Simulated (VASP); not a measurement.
Crystal: AlP.

```
Al P
1.0
     3.86657    0.00000    0.00000
    -1.93328    3.34855    0.00000
     0.00000    0.00000    6.35211
Al P
2 2
Direct
  0.33333 0.66667 0.00016
  0.66667 0.33333 0.50016
  0.33333 0.66667 0.37484
  0.66667 0.33333 0.87484
```

The cell was built by a generator and needn't be a form met in nature.

Base run:

- Program: VASP 6.6.1
- Functional: r2SCAN
- Potentials or basis: VASP PAW PBE potentials, release 64 (Al, P)
- Cutoff: 520 eV
- k mesh: 6 × 6 × 4
- Occupations: gaussian, width 0.01 eV
- Spin: no spin polarisation

Its results: band gap on the k mesh 2.30 eV, indirect (least direct gap 2.92 eV); pressure -0.3 GPa; largest force 0.003 eV/Å.

Task: The run is repeated on the same cell with these changes: functional from r2SCAN to HSE06; k mesh from 6 × 6 × 4 to 6 × 6 × 2. What comes out?

Result: Band gap on the k mesh 2.66 eV, indirect (least direct gap 3.21 eV); pressure -0.4 GPa; largest force 0.016 eV/Å.

Several settings changed at once, so the effect can't be laid on one alone.

Caveats: some runs use coarse meshes; the PAW data sets were made with another functional, which shifts forces and pressure a little.

A k mesh can miss the band edges.

Wall times with 4 atoms in the input: r2SCAN single point, 58 s; HSE06 single point, 10 min. They ran on one MPI rank of AMD EPYC 9R45 (Zen 5). Launch command: `mpirun -np 1 vasp_std > vasp.out`. This isn't a like-for-like benchmark. The hosts were shared with other jobs.
